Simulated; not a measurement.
## GePbS2 (ordering on rocksalt) by several functionals

All numbers come from a plane-wave code. Note: simulated data, non-magnetic, for a generated structure that need not be the stable one.

Structure: GePbS2 as one 4-atom ordering (R-3m) on the rocksalt lattice, at its r2SCAN minimum. Space group R-3m (No. 166), trigonal; conventional cell a = 4.009 Å, c = 19.876 Å, 23.06 Å³ an atom. Ge has 6 S at 2.75 Å; Pb has 6 S at 2.95 Å; S has 3 Ge at 2.75 Å and 3 Pb at 2.95 Å.

Relaxed lattice by functional, symmetry kept:
```json
{"functional": "PBE", "k mesh": "8×8×8", "a (Å)": "4.036", "c (Å)": "19.982", "volume (Å³/atom)": "23.49"}
{"functional": "r2SCAN", "k mesh": "6×6×6", "a (Å)": "4.009", "c (Å)": "19.876", "volume (Å³/atom)": "23.06"}
```

On this one geometry the levels give:

| level | k mesh | gap (eV) | kind | edges | least direct gap (eV) | rough cost |
| --- | --- | --- | --- | --- | --- | --- |
| PBE | 8×8×8 | 0.11 | direct | F | 0.11 | 14 core-seconds |
| PBE+SOC | 8×8×8 | 0.02 | indirect | Γ → F | 0.10 | 70 core-seconds |
| r2SCAN | 8×8×8 | 0.28 | direct | F | 0.28 | 27 core-seconds |

All runs use a smearing of 0.02 eV.
Wave cutoffs: 420 eV, 500 eV (r2SCAN).
Costs come from shared machines and give only the order; PBE's includes the band path. The runs had 2 threads of Arm Neoverse V1 (shared host).

r2SCAN gives a direct gap of 0.28 eV at F. Spin-orbit coupling changes the PBE gap by -0.094 eV, to 0.02 eV, and turns it indirect. With so small a gap spin-orbit coupling can invert the bands, which the size of the gap doesn't show: the edges may have crossed and parted again.

For gaps to 0.1 eV, spin-orbit coupling (up to 0.09 eV here) is at the margin. The levels disagree on the kind of gap: direct with PBE, r2SCAN; indirect with PBE+SOC.

Only the levels marked +SOC include spin-orbit coupling.

Gaps or overlaps of about a tenth of an eV are at the limit of these meshes: between the points read a gap can be smaller or closed.
